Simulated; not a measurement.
## Two states of MnN

```
Mn N
1.0
     2.08004    2.08004    0.00000
    -2.08004    2.08004    0.00000
     0.00000    0.00000    4.16008
Mn N
2 2
Direct
  0.00000 0.00000 0.00000
  0.50000 0.50000 0.50000
  0.00000 0.00000 0.50000
  0.50000 0.50000 0.00000
```

The numbers come from plane-wave PAW DFT: r2SCAN, 500 eV, 7×7×5 Γ-centred k points, fermi-dirac occupations (width 0.0249 eV). Nothing was relaxed.

State A: Mn1 down, Mn2 up (collinear spin). State B: Mn1 up, Mn2 up (collinear spin).

Q: Which state is lower, and how do they differ?

A: State A is lower by 60.0 meV an atom at zero smearing.

| state | free energy (meV/atom) | largest moment in a small sphere (μB) | net moment (μB/cell) | gap on mesh (eV) | pressure (GPa) | largest force (eV/Å) |
| --- | --- | --- | --- | --- | --- | --- |
| A | 0.0 | 3.24 | 0.00 | metal | 3.3 | 0.00 |
| B | 60.2 | 3.23 | 7.19 | metal | 4.1 | 0.00 |

Origin: a known structure type with other elements, at an estimated volume, so it need not be a known compound. Caveats: semilocal functionals often miss the gap of such magnets; the k mesh is coarse if the cell is a metal.

Of two timed runs behind this (inputs of 4 atoms), the shorter needed 24 s of wall time and the longer 98 s, on one thread (processor not recorded). The program was a development build.
